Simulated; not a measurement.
How far is PAW off for HfTe₂?

```yaml
crystal:
  lattice:
    - [3.98069, 0.00000, 0.00000]
    - [-1.99035, 3.44738, 0.00000]
    - [0.00000, 0.00000, 7.17805]
  atoms:
    - { symbol: Hf, position: [0.00000, 0.00000, 0.00000] }
    - { symbol: Te, position: [0.33333, 0.66667, 0.24647] }
    - { symbol: Te, position: [0.66667, 0.33333, 0.75353] }
```

Atoms are numbered in the order listed.

The structure comes from a relaxation in the same program, started in the CdI2 type, and has space group P-3m1. Whether it is a known phase or the ground state wasn't checked.

Spin–orbit coupling is left out, though it moves levels of the heavy atoms by tenths of an eV or more.

All numbers are computed: DFT, PBE, PAW with the program's default frozen-core files, scalar-relativistic; DFT, PBE, all-electron PAW with datasets made for the crystal, scalar-relativistic; DFT, PBE, all-electron LAPW, scalar-relativistic.

For PAW: a Γ-centred 10×10×6 k mesh, Fermi–Dirac smearing of 0.03 eV, cutoff 420 eV, no spin polarisation. The crystal-made all-electron datasets (AE datasets) take a cutoff of 380 eV at this cell. LAPW targets a basis error of 1 meV/atom. The runs share mesh, smearing and spin set-up. Plane-wave (PAW) pressures include the program's estimate of the Pulay term.

Stress and pressure are positive in compression.

No spin–orbit coupling: at heavy atoms the gradients can be off by tens of per cent for that reason.

In a metal, gradients converge slowly with the k mesh: the values move by tens of per cent from one mesh to another, at times in sign, so only the comparison on one mesh counts.

Levels count from the Fermi level.

| quantity | PAW | AE datasets | LAPW |
| --- | --- | --- | --- |
| pressure (GPa) | 0.01 | 0.02 | 0.02 |
| highest filled level at L (eV) | -0.075 | -0.075 | -0.075 |
| lowest empty level at L (eV) | 2.403 | 2.404 | 2.404 |
| highest filled level at M (eV) | -1.171 | -1.170 | -1.170 |
| lowest empty level at M (eV) | 0.113 | 0.113 | 0.113 |
| highest filled level at Γ (eV) | -0.355 | -0.354 | -0.354 |
| lowest empty level at Γ (eV) | 0.370 | 0.371 | 0.371 |
| field gradient Vzz at Hf1 (10²¹ V/m²) | -10.98 | -11.04 | – |
| field gradient Vzz at Te2 (10²¹ V/m²) | -4.34 | -4.39 | – |

PAW's pressure differs from the LAPW value by about 0.01 GPa or less.

Cost: 3 timed runs behind this (inputs of 3 atoms) took 37 to 91 s of wall time each, on one thread (processor not recorded). The program was a development build.
